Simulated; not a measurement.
## Calculated 65Cu NMR of the central transition for AlCuCl4

Cell: a computed structure from the Materials Project (it need not be an observed phase), its atoms then relaxed with PBE in this cell.

Space group P-42c (No. 112); a = 5.4351, c = 9.9769 Å.

| site | Wyckoff | site symmetry | x | y | z |
| --- | --- | --- | --- | --- | --- |
| Al | 2d | 222. | 0.0000 | 0.5000 | 0.2500 |
| Cu | 2e | -4.. | 0.0000 | 0.0000 | 0.0000 |
| Cl | 8n | 1 | 0.2708 | 0.2357 | 0.8725 |

One atom of each set is listed.

Method: Kohn–Sham DFT, r2SCAN, plane waves and PAW, scalar-relativistic, 500 eV cutoff, Γ-centred 5×5×3 k-points, Fermi–Dirac smearing 0.02 eV.

65Cu has I = 3/2 and Q = -204.0 mb (Pyykkö 2018); at 11.7 T its Larmor frequency is ν₀ = 141.6 MHz. Only the quadrupole interaction is simulated: positions count from each site's isotropic chemical shift, and J coupling is left out, as are shift anisotropy and dipolar coupling, which fast spinning averages.

Q: Give C_Q, η, the quadrupolar product P_Q = |C_Q|(1 + η²/3)^½, the second-order isotropic shift and the breadth of the pattern (fast magic-angle spinning) for each Cu site.

A: 

```tsv
site	first shell	C_Q (MHz)	η	P_Q (MHz)	δ_QIS (ppm)	breadth (kHz)
Cu	4 Cl at 2.33 Å	1.24	0.00	1.24	-1.92	0.582
```

δ_QIS = −(ν_Q²/30ν₀²)[I(I+1) − 3/4](1 + η²/3) × 10⁶ ppm with ν_Q = 3|C_Q|/[2I(2I−1)]; it falls as 1/B₀² in ppm, and the breadth as 1/B₀ in kHz.

An axis of threefold or higher order runs through Cu, so V_zz lies along it and η is zero.

Run time: the run behind this (12 atoms in its input) needed 69 s of wall time on one thread of Arm Neoverse V1. Command: `dft run input.yaml --threads 1 --pin off --max-ram 2560MiB --backend cpu --events-out ev --progress --plain --runs-dir out`. The host was shared, and the program was a development build.
